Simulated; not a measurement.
What DFT gives for HfCu₂Cl₂

```yaml
crystal:
  lattice:
    - [5.94419, 3.42833, -0.00540]
    - [-1.98511, 3.43477, 0.00128]
    - [1.97412, 3.43082, 6.45369]
  atoms:
    - { symbol: Cl, position: [0.05431, 0.37106, 0.22010] }
    - { symbol: Cl, position: [0.56608, 0.85388, 0.24389] }
    - { symbol: Cu, position: [0.33705, 0.68917, 0.61562] }
    - { symbol: Cu, position: [0.84262, 0.17611, 0.64782] }
    - { symbol: Hf, position: [0.48735, 0.47225, 0.00547] }
```

Method: PBE, no spin polarisation; PAW, plane waves to 420 eV, 3×5×3 (shifted by 0.5, 0, 0 steps) mesh, fermi-dirac occupations (width 0.1 eV), atoms fixed.

(1) What do density and ELF say about some of the short contacts?

(2) What happens at the Fermi level?

(3) Which atom feels the largest force, and which way?

(4) Is the cell too large or too small?

Origin: a cell with a point defect, so it need not be a known compound. Caveats: many states at the Fermi level without spin polarisation, so a magnetic state may lie lower; the k mesh is coarse if the cell is a metal; atoms or cell far from equilibrium.

## Answers

(1) Cl–Cu at 2.42 Å: least valence density 0.36 e/Å³ and ELF 0.15 there. Cl–Hf at 2.63 Å: least valence density 0.36 e/Å³ and ELF 0.26 there. Cu–Hf at 3.22 Å: least valence density 0.16 e/Å³ and ELF 0.53 there. These are pseudo-fields; inside the PAW spheres they differ from the all-electron ones.

(2) It is a metal, with about 3.8 states/eV a cell as the mean within 0.25 eV of the Fermi level, mostly Hf d (55 %) and Cu s (20 %).

(3) The largest is on Cl1: 1.83 eV/Å, components (1.53, 0.86, -0.52). It makes 15° with the line to a nearest neighbour, Hf5 at 2.63 Å, pointing towards it.

(4) The pressure is -8.5 GPa (compression positive), so with the atoms held at these fractions the cell would first shrink; the forces are large, so a full relaxation may end otherwise. The principal stresses -10.0, -8.4, -7.2 GPa differ, so its shape would change too.

Cost: the run behind this (5 atoms in its input) took 31 s of wall time on 2 threads (processor not recorded). The program was a development build.
